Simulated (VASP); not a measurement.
# SrCl₂: convergence, self-consistent run

SrCl₂, Imm2 (no. 44), 3 atoms in the cell. R2SCAN; PAW potentials Sr_sv, Cl (PBE set). VASP 6.6.1. The cell is changed on purpose: last atom moved by 0.08 Å along z, cell strained by +1.5% along z.

Wanted: energy within 2 meV/atom; forces within 0.01 eV/Å.

What the run is for: forces.

POSCAR:
```
SrCl2
1.0
    0.0000000000      3.4883500000      3.5406752500
    3.4883500000      0.0000000000      3.5406752500
    3.4883500000      3.4883500000      0.0000000000
Sr Cl
1 2
Direct
    0.0000000000      0.0000000000      0.0000000000
    0.7500000000      0.7500000000      0.7500000000
    0.2614667400      0.2614667400      0.2385332600
```

The series start from Plane-wave cutoff (eV): 340; k-point mesh: 6 × 6 × 6; Precision mode (PREC): Accurate; Bands in all (NBANDS): 23; Kinetic-energy density mixed (LMIXTAU): LMIXTAU=True. Each series keeps the choices made before it, and each single choice may use up half of a tolerance.

## Plane-wave cutoff (eV)

| Plane-wave cutoff (eV) | Energy less reference (meV/atom) | Forces, largest deviation (eV/Å) | SCF iterations | Time (s) |
|---|---|---|---|---|
| 210 | -7.1 | 0.006 | 25 | 65 |
| 260 | 4.7 | 0.005 | 22 | 92 |
| 300 | 5.1 | 0.005 | 25 | 102 |
| 340 | 4.9 | 0.003 | 23 | 120 |
| 390 | 4.6 | 0.002 | 22 | 112 |
| 460 | 2.5 | 0.001 | 23 | 191 |
| 550 | 0.9 | 0.000 | 25 | 280 |
| 690 (reference) | 0.0 | 0.000 | 21 | 383 |

Chosen: 550, the loosest value from which every tighter one stays within half of the tolerance.

## k-point mesh

| k-point mesh | Energy less reference (meV/atom) | Forces, largest deviation (eV/Å) | SCF iterations | Time (s) |
|---|---|---|---|---|
| 2 × 2 × 2 | 10.9 | 0.005 | 22 | 43 |
| 3 × 3 × 3 | 0.3 | 0.000 | 24 | 56 |
| 4 × 4 × 4 | 0.0 | 0.000 | 23 | 99 |
| 5 × 5 × 5 | 0.0 | 0.000 | 21 | 132 |
| 6 × 6 × 6 | 0.0 | 0.000 | 25 | 280 |
| 7 × 7 × 7 | 0.0 | 0.000 | 23 | 314 |
| 9 × 9 × 9 | 0.0 | 0.000 | 23 | 590 |
| 11 × 11 × 11 (reference) | 0.0 | 0.000 | 22 | 951 |

Chosen: 3 × 3 × 3.

## Precision mode (PREC)

| Precision mode (PREC) | Energy less reference (meV/atom) | Forces, largest deviation (eV/Å) | SCF iterations | Time (s) |
|---|---|---|---|---|
| SingleN | -0.4 | 0.006 | 24 | 24 |
| Normal | 0.0 | 0.002 | 25 | 28 |
| Accurate (reference) | 0.0 | 0.000 | 24 | 56 |

Chosen: Normal.

## Bands in all (NBANDS)

| Bands in all (NBANDS) | Energy less reference (meV/atom) | Forces, largest deviation (eV/Å) | SCF iterations | Time (s) |
|---|---|---|---|---|
| 13 | 0.0 | 0.000 | 21 | 18 |
| 14 | 0.0 | 0.000 | 21 | 19 |
| 16 | 0.0 | 0.000 | 22 | 22 |
| 18 | 0.0 | 0.001 | 20 | 20 |
| 23 | 0.0 | 0.000 | 25 | 28 |
| 34 (reference) | 0.0 | 0.000 | 25 | 37 |

Chosen: 13.

## Kinetic-energy density mixed (LMIXTAU)

| Kinetic-energy density mixed (LMIXTAU) | Energy less reference (meV/atom) | Forces, largest deviation (eV/Å) | SCF iterations | Time (s) |
|---|---|---|---|---|
| LMIXTAU=True | 0.0 | 0.000 | 21 | 18 |
| LMIXTAU=False | 0.0 | 0.000 | 14 | 12 |

Chosen: LMIXTAU=False, the fastest of those that stay within half of the tolerance.

## All choices together

| Input | Energy less reference (meV/atom) | Forces, largest deviation (eV/Å) |
|---|---|---|
| the program's defaults (naive) | 2.9 | 0.005 |
| chosen settings | 1.1 | 0.002 |
| reference settings throughout | 0.0 | 0.000 |

The tolerance is met.

Values of the reference run: Forces: 0, 0, 0.1126, 0, 0, 0.1074, 0, 0, -0.22 eV/Å.

## The input

INCAR:
```
SYSTEM = SrCl2
METAGGA = R2SCAN ; ISMEAR = 0
SIGMA = 0.03 ; LWAVE = .False.
LCHARG = .False. ; ISIF = 2
PREC = Normal ; LASPH = .True.
LREAL = .False. ; ALGO = Normal
EDIFF = 1E-6 ; NELM = 120
GGA_COMPAT = .False. ; ENCUT = 550
EFERMI = MIDGAP ; LMIXTAU = .False.
KPAR = 2 ; NBANDS = 13
```

KPOINTS:
```
Automatic mesh
0
Gamma
  3 3 3
  0 0 0
```

Commands:
```
cat potpaw_PBE.64/Sr_sv/POTCAR potpaw_PBE.64/Cl/POTCAR > POTCAR
mpirun -np 2 vasp_std > vasp.out
```

The chosen input took VASP 6.6.1 12 s on 2 cores (AMD EPYC 9R45 (Zen 5)), a shared host.

## An input that fails: smearing far too wide

It runs to its end, but against the unchanged starting input it is off by 23.9 meV/atom in the energy, 0.002 eV/Å in the forces.

Changes against the starting input:
```
- SIGMA = 0.03
- NELM = 120
+ SIGMA = 2.0
+ NELM = 87
```
